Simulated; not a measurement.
Level of theory: DFT PBE, scalar-relativistic, plane waves, PAW. Settings: cutoff 420 eV, Γ-centred meshes spaced at most about 0.3 Å⁻¹, and about 0.25 Å⁻¹ or finer for metals (2π included), Gaussian smearing. No spin polarisation in the final relaxations.

All energies are static (0 K, no zero-point motion). All come from trial cells, and lower structures may exist.

Question: Which of these relaxed structures of AlB3P4 is the lowest in energy?
1.

Space group P-4m2 (No. 115). a = 3.345 Å, b = 3.345 Å, c = 9.837 Å, α = 90.00°, β = 90.00°, γ = 90.00°
```
atom  site  symmetry       x       y       z
  Al    1c      -4m2  0.5000  0.5000  0.5000
   B    2e      2mm. 0.0000  0.0000  0.7727
   B    1b      -4m2  0.5000  0.5000  0.0000
   P    2g      2mm. 0.5000  0.0000  0.8864
   P    2g      2mm. 0.5000  0.0000  0.3392
```

2.

Space group P-43m (No. 215). a = 4.815 Å, b = 4.815 Å, c = 4.815 Å, α = 90.00°, β = 90.00°, γ = 90.00°
```tsv
atom	site	symmetry	x	y	z
Al	1a	-43m	0.0000	0.0000	0.0000
B	3c	-42.m	0.0000	0.5000	0.5000
P	4e	.3m	0.2684	0.2684	0.7316
```

3.

Space group I-42m (No. 121). a = 4.810 Å, b = 4.810 Å, c = 9.561 Å, α = 90.00°, β = 90.00°, γ = 90.00°
```json
{"atom": "Al", "site": "2a", "symmetry": "-42m", "x": "0.0000", "y": "0.0000", "z": "0.0000"}
{"atom": "B", "site": "2b", "symmetry": "-42m", "x": "0.5000", "y": "0.5000", "z": "0.0000"}
{"atom": "B", "site": "4d", "symmetry": "-4..", "x": "0.5000", "y": "0.0000", "z": "0.2500"}
{"atom": "P", "site": "8i", "symmetry": "..m", "x": "0.2228", "y": "0.2228", "z": "0.3654"}
```

4.

Space group P3m1 (No. 156). a = 3.337 Å, b = 3.337 Å, c = 11.406 Å, α = 90.00°, β = 90.00°, γ = 120.00°
```json
{"atom": "Al", "site": "1b", "symmetry": "3m.", "x": "0.3333", "y": "0.6667", "z": "0.5044"}
{"atom": "B", "site": "1b", "symmetry": "3m.", "x": "0.3333", "y": "0.6667", "z": "0.0018"}
{"atom": "B", "site": "1c", "symmetry": "3m.", "x": "0.6667", "y": "0.3333", "z": "0.2324"}
{"atom": "B", "site": "1c", "symmetry": "3m.", "x": "0.6667", "y": "0.3333", "z": "0.7699"}
{"atom": "P", "site": "1b", "symmetry": "3m.", "x": "0.3333", "y": "0.6667", "z": "0.1768"}
{"atom": "P", "site": "1b", "symmetry": "3m.", "x": "0.3333", "y": "0.6667", "z": "0.7137"}
{"atom": "P", "site": "1c", "symmetry": "3m.", "x": "0.6667", "y": "0.3333", "z": "0.4057"}
{"atom": "P", "site": "1c", "symmetry": "3m.", "x": "0.6667", "y": "0.3333", "z": "0.9452"}
```

Answer: 1. It has Al and B ordered on zinc blende sites, space group P-4m2 (No. 115); the next, 3, with Al and B ordered on zinc blende sites, space group I-42m (No. 121), lies 21 meV/atom higher. Counting P atoms around Al and B (those within 1.25 times the shortest such distance or 1.15 times the sum of covalent radii), the lowest and the next both have Al 4, B 4.

Cells relaxed within their symmetry can be saddle points. Some structure types and database cells were kept out of the candidates from the start, so a known form may be missing.

Cost: 4 of the runs behind this (PBE cell relaxation; inputs of 8 atoms) needed 23 to 96 s of wall time each, on one thread of Intel Xeon at 2.7 GHz. Launch command: `dft run input.yaml --threads 1 --pin off --max-ram 2560MiB --backend cpu --events-out ev --progress --plain --runs-dir out`. The hosts were shared, so the times are rough. The program was a development build.
